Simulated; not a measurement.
## P, fcc: geometry optimisation

Computed with an electronic-structure code, DFT, RPBE, plane waves (420 eV) with PAW, scalar-relativistic. The PAW files were generated under PBE, with cores re-solved for the functional.

k-point mesh 14×14×14, Fermi-Dirac smearing 0.1 eV, no spin polarisation. Cell and atoms relax.

Starting structure:

```yaml
crystal:
  lattice:
    - [0.0, 1.9670729634, 1.9670729634]
    - [1.9670729634, 0.0, 1.9670729634]
    - [1.9670729634, 1.9670729634, 0.0]
  atoms:
    - { symbol: P, position: [0.0, 0.0, 0.0] }
hamiltonian:
  xc: rpbe
  pseudopotentials:
    kind: paw
    paw:
      P: "pseudopotentials/P.paw"
basis:
  ecutwfc: 420
  fft_grid_basis: typed
kpoints:
  mp_grid: { grid: [14, 14, 14], shift: [0, 0, 0] }
magnetization:
  spin_polarized: false
scf:
  occupations: { method: fermi_dirac, width: 0.1 }
relax:
  max_steps: 60
  f_tol: 0.01
  cell: {}
```

Task: What cell does the relaxation end in?

Result: Fm-3m with a = 3.895 Å; 14.77 Å³ per atom against 15.22 at the start (-3.0 %).

Task: How much energy does the relaxation gain?

Result: 3.4 meV per atom.

Path of the relaxation (the plane waves are chosen anew near the end, which can shift the energy a little):

```
step  E − E(final) (meV/atom)  V (Å³/atom)  P (GPa)  max force (eV/Å)
   0                     3.44       15.223    -2.38             0.000
   1                     0.09       14.855    -0.47             0.000
   2                    -0.04       14.768     0.02             0.000
   3                     0.00       14.768     0.01             0.000
```

Timing: the RPBE relaxation behind this took 2 s of wall time on 2 threads (processor not recorded). The program was a development build.
